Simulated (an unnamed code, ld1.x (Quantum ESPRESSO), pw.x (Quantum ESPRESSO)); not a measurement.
# gold: does the TM potential hold in the solid?

Au (Z = 79), norm-conserving Troullier–Martins (Kleinman–Bylander form), made with ld1.x (Quantum ESPRESSO) 7.5 (PBE, scalar-relativistic). Core [Xe] 4f14, reference 5d10 6s0.5 6p0.5. Waves: 6s (bound): rc 1.76 bohr; 5d (bound): rc 1.14 bohr; 6p (bound): rc 1.84 bohr. Local part: the p channel. Core correction: Bessel-smoothed model core inside 1.25 bohr.

Crystal test: fcc Au in pw.x 7.5, no spin, 14³ k-points, Fermi–Dirac smearing 0.01 Ry, cutoffs 170/680 Ry. The reference is all-electron LAPW (unnamed code) with the same functional, mesh and smearing; V0 and B0 come from Birch–Murnaghan fits to the pressures at five volumes. Errors are pseudo minus all-electron; Δ is the rms difference of the E(V) curves that follow from these fits, minima aligned, over ±6 % about the mean V0. Mesh and smearing are coarse, so the numbers serve the comparison and aren't converged zero-temperature values; the lattice is a test structure that the element need not adopt.

| V (Å³/atom) | P all-electron (GPa) | P pseudo (GPa) |
| --- | --- | --- |
| 17.249 | 6.44 | -55.04 |
| 17.703 | 2.17 | -57.56 |
| 18.157 | -1.41 | -59.44 |
| 18.611 | -4.40 | -60.77 |
| 19.065 | -6.89 | -61.66 |

All-electron: a0 = 4.158 Å (V0 = 17.97 Å³/atom), B0 = 139.3 GPa.

Pseudopotential: mean pressure error (GPa): -58.08. The pressure does not cross zero within the volumes sampled, so no fit is given. This is a poor potential for the solid. Note: ghost state, extra bound levels that the all-electron valence spectrum of the same l lacks: s at -335.5 eV. A true bound ghost makes a file unfit for plane-wave use. Atomic configuration tests: 1 of 7 tests not solved or not reliable. The logarithmic derivative shows an extra or strongly shifted pseudo pole above the reference energy (p near 0.43 Ry).

At the middle volume, how do free energy and pressure move when the wave cutoff is lowered (ecutrho kept at four times it)?

```csv
cutoff (Ry),shift of F (meV/atom),shift of P (GPa)
76,+2297.3,-1.39
102,+336.9,-17.39
136,+99.5,+7.26
```

The run at the middle volume (104 k-points, 10 iterations) took about 88 s on one core of a shared host (Neoverse-V2, 32 threads, 247 GiB, load 37).
